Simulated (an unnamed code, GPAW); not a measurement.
# benzene-1,4-diselenol between two Al chains: relaxation, then transmission at several levels, part 2 of 4

Aim: the conductance of benzene-1,4-diselenol between two Al chains after relaxation, and whether geometry, basis or functional moves it most.

GPAW 26.7.0 and the unnamed code; unnamed-code plane waves; relaxation of the junction with the lead ends held; PAW set soft_1 (the session's first sound run).

So far. Step 2 (Relaxing the atoms): The relaxation lowered the energy of the cell by 1.99 eV.

## (3) Plane-wave reference (PBE)

A plane-wave run comes first: its basis does not favour the atoms, so it serves as the reference for the orbital bases.

This step: unnamed-code plane waves; Landauer transmission by layers, zero bias; PAW set soft_1 (unnamed code).

Input file input.yaml:

```yaml
crystal:
  lattice:
    - [10.803008261, 0.0, 0.0]
    - [0.0, 11.0532695656, 0.0]
    - [0.0, 0.0, 39.0147074014]
  atoms:
    - { symbol: Al, position: [0.5, 0.5, 0.0307576317] }
    - { symbol: Al, position: [0.5, 0.5, 0.092272895] }
    - { symbol: Al, position: [0.5, 0.5, 0.1537881584] }
    - { symbol: Al, position: [0.5, 0.5, 0.2153034217] }
    - { symbol: Al, position: [0.5, 0.5, 0.276818685] }
    - { symbol: Al, position: [0.3448567824, 0.4550853962, 0.3243986381] }
    - { symbol: Al, position: [0.4285975681, 0.4494993712, 0.3867687339] }
    - { symbol: Se, position: [0.3170725722, 0.3415905091, 0.4293958183] }
    - { symbol: C, position: [0.4237226766, 0.3468641475, 0.4693043369] }
    - { symbol: H, position: [0.2667150013, 0.3303078115, 0.5034659844] }
    - { symbol: H, position: [0.5992137681, 0.3602590422, 0.4425203781] }
    - { symbol: C, position: [0.3672460477, 0.3368178202, 0.5015203813] }
    - { symbol: C, position: [0.5529644641, 0.3544995551, 0.4673712229] }
    - { symbol: C, position: [0.4388734647, 0.3331992647, 0.5312828269] }
    - { symbol: C, position: [0.6244227789, 0.353725054, 0.4971655472] }
    - { symbol: H, position: [0.3931380326, 0.3219417614, 0.5560393262] }
    - { symbol: H, position: [0.7249243369, 0.3605829525, 0.4952273168] }
    - { symbol: C, position: [0.5679988095, 0.342373419, 0.5293584901] }
    - { symbol: Se, position: [0.6747923702, 0.3317748448, 0.5691717126] }
    - { symbol: Al, position: [0.560595852, 0.4338653495, 0.6123814648] }
    - { symbol: Al, position: [0.6444075512, 0.435791708, 0.6748266114] }
    - { symbol: Al, position: [0.5, 0.5, 0.723181315] }
    - { symbol: Al, position: [0.5, 0.5, 0.7846965783] }
    - { symbol: Al, position: [0.5, 0.5, 0.8462118416] }
    - { symbol: Al, position: [0.5, 0.5, 0.907727105] }
    - { symbol: Al, position: [0.5, 0.5, 0.9692423683] }
kpoints:
  mp_grid: { grid: [1, 1, 2] }
hamiltonian:
  xc: pbe
  pseudopotentials: { kind: paw, paw: { folder: soft_1 } }
scf:
  occupations: { method: fermi_dirac, width: 0.1 }
output:
  transmission:
    leads: [[0, 1]]
    e_range: [-2, 2]
    de: 0.025
    kmesh: [1, 1]
    reduced_basis: true
  write_potential: true
  write_density: true
  volumetric_format: npy
```

Launch:

```
> dft run input.yaml --threads 4 --pin off --max-ram 8192MiB --backend cpu --events-out ev --progress --plain --runs-dir out
```

Numbers of over 12 decimals in the logs are rounded to 6 here.

The log of the run:

```text
[...]
Crystal: 26 atoms, lattice volume = 4658.690 Å³
Basis set: ecut = 420 eV, 91023 PW (Γ)
Bands: 77, of which v1, the nominal top of the filled ones, is band 51 counted from 1 (50 counted from 0)
Symmetry: 1 space group operations
[...]
k-points: 2
[...]
SCF iter   1: F=—  HF=-20017.782573 eV  |F-HF|=—  |Δ(HF+E_count)|=         —  Δρ=2.49e-2  dr2=9.87e1  ethr=3.10e-3  ⟨swp⟩=10.5  Hψ=815  notcnv=0
[...]
SCF iter  13: F=-20006.819048 eV  HF=-20006.819048 eV  |F-HF|=1.75e-8  |Δ(HF+E_count)|=   1.07e-6  Δρ=8.67e-7  dr2=7.46e-8  ethr=9.80e-11  ⟨swp⟩=26.0  Hψ=918  notcnv=0
SCF 1 converged in 13 iterations: F = -20006.819048 eV  dr2 = 7.46e-8
[...]
transmission: 5 of 49 steps passed
transmission: 10 of 49 steps passed
[...]
transmission: 49 of 49 steps passed
WARN: The output density's exchange-correlation potential varies sharply where the density is thin. Do not read a vacuum level from v_tot or v_xc, or from such a field of the output density. On a cell that repeats whose density bears no net charge and no dipole along the vacuum's axis use v_es (v_loc + v_h of the components); under efield.dipole_correction with no amplitude use v_es + v_field, which holds any externa [...]
SCF converged after 13 iterations
Free energy (F): -20006.819048 eV
[...]
Internal energy: -20006.192366 eV  (E = F + TS)
E sigma→0 (E₀):  -20006.505707 eV
Entropy (-TS):   -0.626682 eV (-24.103 meV/atom)
Fermi energy:    -3.274546 eV
[...]
--- Band table (eV) ---
  k-point 0: bands = [... 47 lower, -3.6069, -3.4980, -3.4560, -3.3291, -3.2454, -3.0940, -3.0281, -2.8137, ... 22 higher]
  k-point 1: bands = [... 47 lower, -3.6086, -3.5002, -3.4486, -3.3244, -3.2624, -3.1023, -3.0025, -2.8008, ... 22 higher]
--- Transmission ---
  basis      : 1053 plane waves across, 49 finite elements along
  points     : 1, standing for a mesh of 1 x 1
  filling    : by the input's occupations and mesh, since the crystals that have channels conduct as metals do. If one of these is a semiconductor, that mesh has misplaced its level
  energies   : 161 from -2.000000 to 2.000000 eV about the Fermi level, 0.025000 eV apart; the leads are filled to 0.000000 eV, and channels, transmission and decay are at 0.000000 eV
  crystal 0  : Al1, at the sites [0, 1], period 2.4000 Å, over 24.00 Å; its Hamiltonian steps by up to 3.1 meV
    offset         : up to 0.0000 Å between an atom of the period and one for which it stands
    filled         : 11.0 meV over the level at which it is neutral
    channels       : 2.000000e0 a spin
    conductance    : 1.2977e14 S/m² at 300 K; may be off by some 0.0 % by where its bands' edges are placed, 0.0 % from the distance to neutral
  junction   : crystal 0 to crystal 0, 0.70 to 37.31 Å
    transmission   : 1.639584e-2 a spin
    conductance    : 1.0617e12 S/m² at 300 K (1.0617e12 on every other energy)
    error estimate : 0.0 % from the energy spacing and 0.0 % from band edges of the leads and from resonances (wavevectors taken as independent; lower de), 2.3 % from the steps of its leads' Hamiltonians or their offsets (lay more layers), 4.2 % from the distance to neutral
    resistance     : 9.3419e-1 Ω µm² beyond half of each lead's own
```

Run time: 1.8 h. Hardware: 4 threads of Arm Neoverse V1, shared host; peak memory 6.9 GiB; 6.1 h of CPU time.

Reading the cycles: dr2 is the Hartree energy of the density residual (eV), the measure of convergence; HF is the Harris–Foulkes estimate of the energy, which meets the free energy F at convergence.

Numbers from this step:

| Quantity | Value |
| --- | --- |
| free energy | -20006.8190 eV |
| lead level | 0 eV from the Fermi level |
| transmission at the Fermi level (one spin) | 0.01640 |
| open channels of the lead at the Fermi level (one spin) | 2 |
| step of the potential along the lead | 3.1 meV |
| offset of the lead | 0 Å |
| filling of the lead less its bulk value, in size | 11 meV |
| conductance | 0.01636 G₀ |

One spin. Transmission, zone mean against energy, zero at the Fermi level:

```
energy (eV)  transmission, zone mean
     -2.000                  0.00402
     -1.900                  0.00396
     -1.800                  0.00273
     -1.700                   6.6e-4
     -1.600                  0.00384
     -1.500                    0.101
     -1.425                    0.171
     -1.400                    0.151
     -1.300                   0.0524
     -1.200                        0
     -1.100                        0
     -1.000                        0
     -0.900                        0
     -0.800                        0
     -0.700                        0
     -0.600                        0
     -0.500                        0
     -0.400                        0
     -0.300                  0.00144
     -0.200                  0.00480
     -0.100                   0.0102
      0.000                   0.0164
      0.100                   0.0223
      0.200                   0.0267
      0.300                   0.0290
      0.400                   0.0298
      0.500                   0.0300
      0.600                   0.0302
      0.700                   0.0309
      0.800                   0.0322
      0.900                   0.0346
      1.000                   0.0402
      1.100                   0.0480
      1.200                   0.0568
      1.300                   0.0631
      1.400                   0.0625
      1.500                   0.0581
      1.600                   0.0596
      1.700                   0.0728
      1.800                    0.101
      1.900                    0.148
      2.000                    0.223
```

One spin. Table of open channels, zone mean by energy, zero at the Fermi level:

energy (eV), open channels, zone mean and a bar:
```
   -2.000       1.00 ##########
   -1.900       1.00 ##########
   -1.800       1.00 ##########
   -1.700       1.00 ##########
   -1.600       1.00 ##########
   -1.500       1.00 ##########
   -1.400       1.00 ##########
   -1.300       1.00 ##########
   -1.200       0.00 
   -1.100       0.00 
   -1.000       0.00 
   -0.900       0.00 
   -0.800       0.00 
   -0.700       0.00 
   -0.600       0.00 
   -0.500       0.00 
   -0.400       0.00 
   -0.300       2.00 ####################
   -0.200       2.00 ####################
   -0.100       2.00 ####################
    0.000       2.00 ####################
    0.100       2.00 ####################
    0.200       2.00 ####################
    0.300       2.00 ####################
    0.400       2.00 ####################
    0.500       2.00 ####################
    0.600       2.00 ####################
    0.700       2.00 ####################
    0.800       2.00 ####################
    0.900       2.00 ####################
    1.000       3.00 ##############################
    1.100       3.00 ##############################
    1.200       3.00 ##############################
    1.300       3.00 ##############################
    1.400       3.00 ##############################
    1.500       3.00 ##############################
    1.600       3.00 ##############################
    1.700       3.00 ##############################
    1.800       3.00 ##############################
    1.900       3.00 ##############################
    2.000       3.00 ##############################
```

Crystal 0, spin -, k parallel (0, 0); distinct values, listed up to 1.5 1/Å. Im kz of the slowest decaying states against energy, zero at the Fermi level:

```
energy (eV)  decay 1 (Å⁻¹)  decay 2 (Å⁻¹)  decay 3 (Å⁻¹)  decay 4 (Å⁻¹)
    -2.0000          0.672          0.672           1.17           1.27
    -1.7500          0.617          0.618           1.14           1.24
    -1.5000          0.558          0.558           1.11           1.21
    -1.2500          0.491          0.491           1.09           1.19
    -1.0000         0.0780          0.413          0.413           1.05
    -0.7500          0.103          0.316          0.317           1.02
    -0.5000          0.116          0.173          0.174          0.991
    -0.2500          0.121          0.957           1.07           1.12
     0.0000          0.119          0.922           1.04           1.09
     0.2500          0.111          0.886           1.01           1.06
     0.5000         0.0941          0.848          0.974           1.02
     0.7500         0.0642          0.809          0.940          0.992
     1.0000          0.767          0.904          0.958           1.01
     1.2500          0.723          0.867          0.923          0.977
     1.5000          0.675          0.828          0.887          0.942
     1.7500          0.624          0.787          0.849          0.906
     2.0000          0.569          0.745          0.810          0.869
```

Crystal 0, spin -, k parallel (0, 0). Table of Re kz of states that move upwards by energy, zero at the Fermi level:

```
energy (eV)  channel 1 (Å⁻¹)  channel 2 (Å⁻¹)  channel 3 (Å⁻¹)
     -2.000             1.13                -                -
     -1.800             1.16                -                -
     -1.600             1.20                -                -
     -1.400             1.24                -                -
     -1.200                -                -                -
     -1.000                -                -                -
     -0.800                -                -                -
     -0.600                -                -                -
     -0.400                -                -                -
     -0.200            0.233            0.234                -
      0.000            0.332            0.333                -
      0.200            0.408            0.409                -
      0.400            0.472            0.473                -
      0.600            0.528            0.529                -
      0.800            0.579            0.580                -
      1.000            -1.26            0.626            0.626
      1.200            -1.22            0.669            0.670
      1.400            -1.19            0.710            0.711
      1.600            -1.16            0.749            0.749
      1.800            -1.14            0.786            0.786
      2.000            -1.11            0.821            0.821
```

The electrostatic potential energy of an electron (with the applied field's), less the Fermi level, planar mean oscillates, so the rows of the table below give means over windows of 1 Å about each position, cut where the curve ends. Its first 14 maxima inside the range that stand out by 2 % of the span (Å: eV): 2.5: 3.98, 4.8: 3.97, 7.2: 3.96, 9.5: 3.93, 11.7: 3.52, 13.9: 3.87, 16.8: 3.52, 17.6: 3.49, 18.8: 3.31, 20.1: 3.33, 21.4: 3.49, 22.3: 3.52, 25.1: 3.86, 27.3: 3.54. Its first 14 minima: 1.4: 3.53, 3.3: 3.53, 5.8: 3.52, 8.1: 3.51, 11.3: 3.39, 12.3: 3.40, 15.5: 3.38, 17.2: 3.34, 18.2: 2.80, 19.5: 2.48, 20.7: 2.79, 21.7: 3.34, 23.4: 3.38, 26.7: 3.40.

Table of electrostatic potential energy of an electron (with the applied field's), less the Fermi level, planar mean by z; means over each step:

```
z (Å)  electrostatic potential energy of an electron (with the applied field's), less the Fermi level, planar mean (eV)
    0                                                                                                              3.88
    1                                                                                                              3.57
    2                                                                                                              3.78
    3                                                                                                              3.69
    4                                                                                                              3.61
    5                                                                                                              3.84
    6                                                                                                              3.54
    7                                                                                                              3.84
    8                                                                                                              3.59
    9                                                                                                              3.66
   10                                                                                                              3.71
   11                                                                                                              3.43
   12                                                                                                              3.45
   13                                                                                                              3.50
   14                                                                                                              3.76
   15                                                                                                              3.44
   16                                                                                                              3.41
   17                                                                                                              3.43
   18                                                                                                              3.10
   19                                                                                                              2.98
   20                                                                                                              3.00
   21                                                                                                              3.12
   22                                                                                                              3.44
   23                                                                                                              3.42
   24                                                                                                              3.44
   25                                                                                                              3.76
   26                                                                                                              3.49
   27                                                                                                              3.46
   28                                                                                                              3.43
   29                                                                                                              3.70
   30                                                                                                              3.66
   31                                                                                                              3.58
   32                                                                                                              3.84
   33                                                                                                              3.54
   34                                                                                                              3.84
   35                                                                                                              3.61
   36                                                                                                              3.68
   37                                                                                                              3.78
   38                                                                                                              3.56
```

The valence density, planar mean oscillates, so the rows of the table below give means over windows of 1 Å about each position, cut where the curve ends. Its maxima inside the range that stand out by 2 % of the span (Å: e/Å³): 11.7: 0.0155, 16.8: 0.186, 19.5: 0.0712, 22.3: 0.182, 27.3: 0.0153. Its minima: 14.9: 0.0100, 17.5: 0.0431, 21.4: 0.0432, 24.1: 0.00996.

Valence density, planar mean against z; means over each step:

z (Å), valence density, planar mean (e/Å³) and a bar:
```
        0      0.012 #
        1      0.009 
        2      0.011 #
        3      0.010 
        4      0.010 
        5      0.012 #
        6      0.009 
        7      0.012 #
        8      0.010 
        9      0.011 
       10      0.011 #
       11      0.012 #
       12      0.014 #
       13      0.010 
       14      0.011 #
       15      0.011 #
       16      0.037 ########
       17      0.108 #############################
       18      0.052 #############
       19      0.063 ################
       20      0.063 ################
       21      0.051 #############
       22      0.110 ##############################
       23      0.033 #######
       24      0.011 
       25      0.011 #
       26      0.010 
       27      0.014 #
       28      0.011 #
       29      0.011 #
       30      0.011 
       31      0.010 
       32      0.012 #
       33      0.009 
       34      0.011 #
       35      0.010 
       36      0.010 
       37      0.011 #
       38      0.009
```

T at the Fermi level is 0.0164 of 2 open channels a spin.

(Part 2 of 4 ends here.)

[Logs are printed without paths, hosts, clocks, repeated set-up lines and the standing remarks that a program may print on its own settings, such as how far it seeks lower states.]

[Hosts, paths, dates, database ids (printed as entryN), source tags and the programs' standing remarks are cut or masked in the printed files.]
